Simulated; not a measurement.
## Run, CsBr$_{3}$

Input file of the program:

```yaml
crystal:
  lattice:
    - [8.135569, 0.0, 0.0]
    - [-4.067785, 7.04561, 0.0]
    - [0.0, 0.0, 4.644173]
  atoms:
    - { symbol: Br, position: [0.3877, 0.3019, 0.25] }
    - { symbol: Br, position: [0.0858, 0.3877, 0.75] }
    - { symbol: Br, position: [0.6981, 0.0858, 0.25] }
    - { symbol: Br, position: [0.6123, 0.6981, 0.75] }
    - { symbol: Br, position: [0.9142, 0.6123, 0.25] }
    - { symbol: Br, position: [0.3019, 0.9142, 0.75] }
    - { symbol: Cs, position: [0.3333, 0.6667, 0.25] }
    - { symbol: Cs, position: [0.6666, 0.3333, 0.75] }
  symmetry: { tolerance: 0.0003 }
kpoints:
  mp_grid: { grid: [5, 5, 7], shift: [0, 0, 0] }
  band_path:
    path:
      - [0.0, 0.0, 0.0]
      - [0.49999998, -1.0e-08, 0.0]
      - [0.33333332, 0.33333334, 0.0]
      - [0.0, 0.0, 0.0]
      - [0.0, 0.0, 0.5]
      - [0.49999998, -1.0e-08, 0.5]
      - [0.33333332, 0.33333334, 0.5]
      - [0.0, 0.0, 0.5]
    npoints: 7
magnetization:
  spin_polarized: false
scf:
  occupations: { method: cold, width: 0.0347 }
  lower_state_search: "off"
  max_iter: 200
hamiltonian:
  pseudopotentials: { kind: paw }
  xc: r2scan
basis:
  ecutwfc: 500
  fft_grid_basis: typed
output:
  forces: true
  stress: true
  eigenvalues: true
  bader: true
  populations: true
  elf: true
  write_potential: true
  volumetric_format: npy
  dos:
    e_range: [-12, 8]
    de: 0.05
    projected: { site_lists: { Br: [Br], Cs: [Cs] } }
checkpoint:
  read: saved_state
```

The saved state is an earlier solution for the same cell, perhaps on another mesh. 

Output (shortened):

```
Free energy (F): -28131.3148 eV
Harris-Foulkes:  -28131.3148 eV  (|F-HF|=5.57e-8)
Internal energy: -28131.3154 eV  (E = F + TS)
E sigma→0 (E₀):  -28131.3150 eV
Entropy (-TS):   0.0006 eV (0.078 meV/atom)
Fermi energy:    2.3172 eV
--- Per-component energies (eV) ---
  E_band       = -209.2327
  E_kinetic    = 1096.5219
  E_local      = -1953.3013  (includes V_loc(G=0)·N_el)
  E_nonlocal   = 479.0130
  E_hartree    = 593.1164
  E_xc         = -1827.7908
  E_vxc        = -959.8150  (∫ρ·V_xc dr)
  E_paw        = -23809.1853  (= ΣΔE_a)
  E_vpaw       = -105.0374  (= ΣTr[D̂ρ^β])
  E_aug_tail   =  0.0000  (compensation charges beyond the density's cutoff)
  E_vtau       = 47.1561  (kinetic-family band-sum trace: ∫τ·v_τ [+ j·A + Jᵃ·Aᵃ] dr)
  E_ewald      = -2708.8400
  E_core_change = -0.8494  (= ΣΔE_core)
  E_smearing   = 0.0006  (= −TS)
--- Forces (eV/Å), atoms counted from 1 ---
  atom   1  Br    -0.5393    -0.5003     0.0000
  atom   2  Br     0.1636    -0.7172     0.0000
  atom   3  Br     0.7029    -0.2169     0.0000
  atom   4  Br     0.5393     0.5003     0.0000
  atom   5  Br    -0.1636     0.7172     0.0000
  atom   6  Br    -0.7029     0.2169     0.0000
  atom   7  Cs     0.0000     0.0000     0.0000
  atom   8  Cs     0.0000     0.0000     0.0000
--- Stress (GPa, compression-positive) ---
        5.3859       0.0000       0.0000
        0.0000       5.3859       0.0000
        0.0000       0.0000       7.1658
  P = ⅓ Tr σ = 5.9792 GPa (59.792 kbar)
--- Löwdin populations: 8 sites ---
  site symbol       q [e]
     0     Br      7.2114
     1     Br      7.2114
     2     Br      7.2114
     3     Br      7.2114
     4     Br      7.2114
     5     Br      7.2114
     6     Cs      8.2266
     7     Cs      8.2266
  spilling = 0.0046 (of n_electrons = 60.0000)
```

Origin: a known structure type with other elements, at an estimated volume, so it need not be a known compound. Caveats: many states at the Fermi level without spin polarisation, so a magnetic state may lie lower.

Timing: the run behind this (8 atoms in its input) needed 78 s of wall time on one thread (processor not recorded). The program was a development build.
